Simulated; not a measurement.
Computed with an electronic-structure code, DFT PBE, scalar-relativistic, plane waves, PAW. Settings: cutoff 420 eV, Γ-centred meshes spaced at most about 0.3 Å⁻¹, and about 0.25 Å⁻¹ or finer for metals (2π included), Gaussian smearing. No spin polarisation.

Each guess is relaxed in cell and atoms at zero pressure, on a coarse mesh first where it starts far from rest and then on a converged one. The steps can't lower the symmetry of the start, but it can rise. Energies are static (0 K, no zero-point motion).

Two unrelaxed guesses for ZrSiRu₄:

A.

```xyz
6
Lattice="3.7554 0.0000 0.0000 0.0000 3.7554 0.0000 0.0000 0.0000 5.3174" Properties=species:S:1:pos:R:3 pbc="T T T"
Zr    0.0000    0.0000    0.0000
Si    1.8777    1.8777    2.6587
Ru    1.8777    0.0000    3.9658
Ru    0.0000    1.8777    1.3516
Ru    1.8777    0.0000    1.3516
Ru    0.0000    1.8777    3.9658
```

B.

```xyz
6
Lattice="0.0000 3.4241 3.4241 3.4241 0.0000 3.4241 3.4241 3.4241 0.0000" Properties=species:S:1:pos:R:3 pbc="T T T"
Zr    0.0000    0.0000    0.0000
Si    5.1362    5.1362    5.1362
Ru    4.2728    2.5755    4.2728
Ru    4.2728    4.2728    2.5755
Ru    2.5755    2.5755    2.5755
Ru    2.5755    4.2728    4.2728
```

Question: Where do they end, and which end is lower?

Answer: B ends lower, by 168 meV/atom. A: P4/mmm at 12.5 Å³/atom → P4/mmm at 17.0 Å³/atom; B: F-43m at 13.4 Å³/atom → F-43m at 15.7 Å³/atom. Counting Ru or Zr atoms around Si (for each partner element, those within 1.25 times its shortest distance or 1.15 times the sum of covalent radii, where it is the nearest in units of that sum or under 1.3), the end of A has Si 8 and the end of B has Si 16. End of A. Conventional cell: a = 3.981 Å, c = 6.442 Å. Zr is surrounded by 8 Ru at 2.72 Å; Si is surrounded by 8 Ru at 2.41 Å; around Ru lie 2 Si at 2.41 Å, 2 Zr at 2.72 Å and 5 Ru at 2.73–2.81 Å. End of B. Conventional cell: a = 7.222 Å. Zr is surrounded by 12 Ru at 3.00 Å and 4 Si at 3.13 Å; Si has 12 Ru at 2.99 Å and 4 Zr at 3.13 Å; Ru is surrounded by 6 Ru at 2.53–2.58 Å, 3 Si at 2.99 Å and 3 Zr at 3.00 Å.

Ends held by symmetry can be saddle points. Neither end is the lowest form computed: that has space group P6/mmm (No. 191) and lies 216 meV/atom below the better end. Even the lowest of the cells shown lies +0.05 eV/atom against the elements. Some candidate types were left out of the draw beforehand, so a known form may be missing.
